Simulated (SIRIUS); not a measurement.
Runs of SIRIUS 7.10.0 on TaS2. Symmetry: Fm-3m, No. 225, cubic system. The conventional cell has a = 6.047 Å, b = 6.047 Å, c = 6.047 Å, α = 90.00°, β = 90.00°, γ = 90.00°. Around Ta (site symmetry m-3m) lie 8 S at 2.62 Å. S (site symmetry -43m) is surrounded by 4 Ta at 2.62 Å. The cell was built by a generator and needn't be a form met in nature.

```csv
level,gap on the mesh (eV),pressure (GPa),relaxed volume (Å³/atom)
PBE+D3(BJ),none,0.0,17.67
PBE,none,0.0,18.23
PBE+D3,none,0.1,(a)
PBE+D4,none,0.1,17.79
```

Alike in all rows: task relaxation of cell and atoms; potentials or basis PseudoDojo 0.4.1 PBE standard (scalar relativistic); no spin polarisation; cell relaxed; k mesh 4 × 4 × 4; cutoff (eV) 807; smearing fermi-dirac 0.05 eV; the mesh is coarse, so values aren't converged.

Question: Fill in the values left out.

Answer: (a) 17.89.

Caveats: all runs use coarse meshes; pairwise dispersion overbinds metals, which lowers pressure and volume (some runs).

A k mesh can miss the band edges, and the runs leave out spin-orbit coupling on Ta.

A gap of «none» marks a metal or a gap under the smearing width.

Wall times with 3 atoms in the input: PBE cell relaxation, 48 s; PBE+D3 cell relaxation, 48 s; PBE+D4 cell relaxation, 64 s; PBE+D3(BJ) cell relaxation, 65 s. They ran on one thread of Arm Neoverse V2. Each time covers all that its run computed. The hosts were shared with other jobs.
